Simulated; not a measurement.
Computed with DFT PBE, scalar-relativistic, plane waves, PAW. All cells share a 420 eV cutoff and Γ-centred k meshes spaced at most about 0.3 Å⁻¹ (about 0.25 or finer for metals, 2π included). Spin is collinear in cells that carry moments; the others ran without spin or lost their moments.

These are static total energies at zero pressure.

Two relaxed structures of Ca3SiN:

A. (parallel moments up to 1.3 μB)

```
Ca Si N
1.0
     5.53369    0.00000    0.00000
     0.00000    5.53369    0.00000
     0.00000    0.00000    5.53369
Ca Si N
3 1 1
Direct
  0.00000 0.00000 0.50000
  0.00000 0.50000 0.00000
  0.50000 0.00000 0.00000
  0.00000 0.00000 0.00000
  0.50000 0.50000 0.50000
```

B. (no moments)

```
Ca Si N
1.0
     4.80034    0.00000    0.00000
     0.00000    4.80034    0.00000
     0.00000    0.00000    4.80034
Ca Si N
3 1 1
Direct
  0.50000 0.00000 0.00000
  0.00000 0.50000 0.00000
  0.00000 0.00000 0.50000
  0.50000 0.50000 0.50000
  0.00000 0.00000 0.00000
```

Problem. Which placement of the atoms is lower in energy, and by how much?

Solution. B is lower, by 1.29 eV/atom. The two share one framework of sites and differ in which element sits where. A has the antiperovskite type, space group Pm-3m (No. 221), 33.9 Å³/atom and no gap on its mesh; B has the antiperovskite type, space group Pm-3m (No. 221), 22.1 Å³/atom and no gap. Counting Ca or Si atoms around N (for each partner element, those within 1.25 times its shortest distance or 1.15 times the sum of covalent radii, where it is the nearest in units of that sum or under 1.3; the shortest distance is added where it is long for a bond), A has N 12 from 3.9 Å and B has N 6. Their magnetic states differ too. The denser one is the lower, and pressure would at first widen the difference. In A, Ca is surrounded by 2 Si at 2.77 Å, 4 N at 3.91 Å and 8 Ca at 3.91 Å; Si is surrounded by 6 Ca at 2.77 Å; N has 12 Ca at 3.91 Å (long contacts). In B, Ca has 2 N at 2.40 Å, 4 Si at 3.39 Å and 8 Ca at 3.39 Å; around Si lie 12 Ca at 3.39 Å; around N lie 6 Ca at 2.40 Å. Both come from invented guesses.

A magnetic state wasn't ruled out in cells without spin, among them Pm-3m at 22.1 Å³/atom. Another magnetic order may lie lower.
